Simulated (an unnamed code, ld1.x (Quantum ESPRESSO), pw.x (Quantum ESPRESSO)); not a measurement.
What a changed setting does to a pw.x run (fcc Pt)

Potential: PAW, ld1.x (Quantum ESPRESSO) 7.5, PBE; core [Kr] 4d10 4f14, reference 5s2 5p6 5d9 6s1 6p0; waves: 5s (bound): rcut 1.60, rcutus 1.90 bohr; 6s (bound): rcut 1.60, rcutus 1.90 bohr; 5p (bound): rcut 2.05, rcutus 2.25 bohr; 6p (bound, empty): rcut 2.05, rcutus 2.25 bohr; 5d (bound): rcut 1.20, rcutus 1.60 bohr; 5d channel at -0.1 Ry: rcut 1.20, rcutus 1.60 bohr; local part: all-electron potential smoothed inside 2.15 bohr (lloc = -1); core correction: Bessel-smoothed model core inside 1.55 bohr; augmentation: BESSEL, radius 1.10 bohr.

The reference run (k-mesh 14³, cutoffs 85/680 Ry, Fermi–Dirac 0.01 Ry, mixing_beta 0.4, conv_thr 1e-9, no spin) gives 1.77 GPa at 15.640 Å³/atom, where all-electron LAPW gives 0.53 GPa. This run, with its own iteration cap, changes nbnd to 7, a wrong or extreme entry chosen on purpose.

```
&control
  calculation='scf', prefix='x', pseudo_dir='./', outdir='./tmp', tstress=.true., disk_io='none'
/
&system
  ibrav=0, nat=1, ntyp=1, ecutwfc=85, ecutrho=680, nbnd=7,
  occupations='smearing', smearing='fd', degauss=0.01
/
&electrons
  conv_thr=1e-09, mixing_beta=0.4, electron_maxstep=70
/
ATOMIC_SPECIES
Pt 1.0 Pt.UPF
CELL_PARAMETERS angstrom
  0.00000000 1.98488607 1.98488607
  1.98488607 0.00000000 1.98488607
  1.98488607 1.98488607 0.00000000
ATOMIC_POSITIONS crystal
Pt 0.0000 0.0000 0.0000
K_POINTS automatic
14 14 14 0 0 0
```

```bash
pw.x < Pt.scf.in > Pt.scf.out
```

How does the run end?

It stops with "setup: too few bands". There must be at least as many bands as half the electrons, and more with smearing.

```
Error in routine setup (1):
     too few bands
```

The run took about 0.1 s on one core of a shared host (Neoverse-V2, 96 threads, 742 GiB, load 69).
